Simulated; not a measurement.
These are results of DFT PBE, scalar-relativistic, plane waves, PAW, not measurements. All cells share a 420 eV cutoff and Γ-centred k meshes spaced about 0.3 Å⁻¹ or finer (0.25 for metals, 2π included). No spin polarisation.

These are static total energies at zero pressure.

Two forms of Li2Y2Sn were relaxed alike.

A. Space group P4/mmm (No. 123), tetragonal, a = 3.596 Å, c = 9.798 Å. Li is surrounded by 4 Li at 2.54 Å and 4 Y at 3.41 Å; Y has 4 Sn at 3.24 Å, 4 Li at 3.41 Å, 4 Y at 3.60 Å and 1 Y at 4.01 Å; Sn has 8 Y at 3.24 Å and 4 Sn at 3.60 Å.

B. Space group P3m1 (No. 156), trigonal, a = 4.859 Å, c = 6.186 Å. Around Li on its first site lie 2 Sn at 3.04–3.15 Å, 6 Y at 3.19–3.21 Å and 3 Li at 3.26 Å; Li on its second site is surrounded by 4 Y at 2.81–2.97 Å, 3 Sn at 3.13 Å, 1 Y at 3.21 Å and 3 Li at 3.26 Å; Y on its first site is surrounded by 1 Li at 2.97 Å, 4 Li at 3.21 Å, 3 Sn at 3.22 Å and 6 Y at 4.16–4.19 Å; Y on its second site has 3 Li at 2.81 Å, 3 Li at 3.19 Å, 3 Sn at 3.19 Å and 6 Y at 4.16–4.19 Å; around Sn lie 5 Li at 3.04–3.15 Å and 6 Y at 3.19–3.22 Å.

Problem. Which form is favoured at zero pressure, and by what margin per atom?

Solution. B is lower, by 39 meV/atom. A has space group P4/mmm (No. 123), 25.3 Å³/atom and no gap on its mesh; B has space group P3m1 (No. 156), 25.3 Å³/atom and no gap. Counting all near atoms (those within 1.25 times the shortest distance at each site; a plus sign parts nearer from farther groups; a slash parts the counts of unlike sites), A has Li 4, Y 12+1, Sn 8+4 and B has Li 11, Y 8/3+6, Sn 11. Both come from trial cells of a structure search, whose lowest cell (P4/mbm, 23.4 Å³/atom) lies 100 meV/atom below the lower of the two.

Cells relaxed within their symmetry can be saddle points. Some candidate types were left out of the draw beforehand, so a known form may be missing.

Timing: 3 of the runs behind this (PBE cell relaxation; inputs of 5 to 10 atoms) took 24 to 86 s of wall time each, on one thread of Intel Xeon 6975P-C (Granite Rapids). Launch command: `dft run input.yaml --threads 1 --pin off --max-ram 2560MiB --backend cpu --events-out ev --progress --plain --runs-dir out`. The hosts were shared, and the program was a development build.
